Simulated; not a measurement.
What DFT gives for CsSnBr3

```
Cs Br Sn
1.0
     5.76126    0.00000    0.00000
     0.00000    5.76126    0.00000
     0.00000    0.00000    5.76126
Cs Br Sn
1 3 1
Direct
  0.00000 0.00000 0.00000
  0.00000 0.50000 0.50000
  0.50000 0.00000 0.50000
  0.50000 0.50000 0.00000
  0.50000 0.50000 0.50000
```

The numbers come from plane-wave PAW DFT: r2SCAN, no spin polarisation, 500 eV, 5×5×5 Γ-centred k points, methfessel-paxton occupations (width 0.1292 eV). Nothing was relaxed.

What is the band gap?

The gap is 0.44 eV, direct at the points sampled.

Are the atoms at rest?

The forces vanish by the symmetry of the sites.

What do density and ELF say about some of the short contacts?

Br–Sn at 2.88 Å: least valence density 0.26 e/Å³ and ELF 0.31 there. Cs–Br at 4.07 Å: least valence density 0.03 e/Å³ and ELF 0.02 there, so no covalent bond. These are pseudo-fields; inside the PAW spheres they differ from the all-electron ones.

Is it stable against the elements?

-1.36 eV an atom against the elements' usual phases (free molecules for gases, crystals otherwise, with no correction for O₂ or N₂), so it is bound against them; other compounds may still compete. Relaxing would lower it.

Origin: a known structure type with other elements, at an estimated volume, so it need not be a known compound. Caveats: no spin-orbit coupling, which can shift this gap by tenths of an eV; the mesh misses a band edge that the path finds.

Timing: the run behind this (5 atoms in its input) needed 53 s of wall time on one thread (processor not recorded). The program was a development build.
